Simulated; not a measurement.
**What a trial cell of Zn3Mo relaxes into**

Computed with DFT PBE, scalar-relativistic, plane waves, PAW. Cutoff 420 eV, Γ-centred k mesh, Gaussian smearing, no spin polarisation in the final step.

The start puts Zn3Mo on the ReO3 structure type (Pm-3m, No. 221), with Mo in place of Re, Zn in place of O, at a guessed volume.

```xyz
4
Lattice="4.1589 0.0000 0.0000 0.0000 4.1589 0.0000 0.0000 0.0000 4.1589" Properties=species:S:1:pos:R:3 pbc="T T T"
Zn    2.0795    0.0000    0.0000
Zn    0.0000    2.0795    0.0000
Zn    0.0000    0.0000    2.0795
Mo    0.0000    0.0000    0.0000
```

Cell and atoms relax at zero pressure; the relaxation can't lower the symmetry of the start. After a coarse first stage the cell is made exact in the group found at 0.06 Å.

The zero of energy is the elements' standard structures at the same level; no fitted shifts are applied.

What does it relax into?

It keeps Pm-3m (No. 221). The result has the ReO3 structure. Conventional cell: a = 5.028 Å. Around Zn lie 2 Mo at 2.51 Å; Mo is coordinated by 6 Zn at 2.51 Å.

```cif
data_structure
_symmetry_space_group_name_H-M 'Pm-3m'
_symmetry_Int_Tables_number 221
_cell_length_a 5.0282
_cell_length_b 5.0282
_cell_length_c 5.0282
_cell_angle_alpha 90.000
_cell_angle_beta 90.000
_cell_angle_gamma 90.000
_cell_volume 127.13
loop_
_atom_site_label
_atom_site_type_symbol
_atom_site_symmetry_multiplicity
_atom_site_Wyckoff_symbol
_atom_site_fract_x
_atom_site_fract_y
_atom_site_fract_z
_atom_site_occupancy
Zn1 Zn 3 d 0.50000 0.00000 0.00000 1
Mo1 Mo 1 a 0.00000 0.00000 0.00000 1
```

What are its volume, energy, density and gap?

The volume per atom is 31.78 Å³ and the density is 3.82 g/cm³. The energy over the elements is 1.32 eV/atom and the gap on the 10×10×10 mesh is 0 eV (a metal).

The final run used a 10×10×10 mesh on its 4-atom cell and 0.10 eV smearing. For metals, differences of a few meV/atom aren't resolved. A structure relaxed within its symmetry needn't be a true minimum.

Cost: 3 runs of about 1 core-minutes in all, on Arm Neoverse V2 (shared hosts).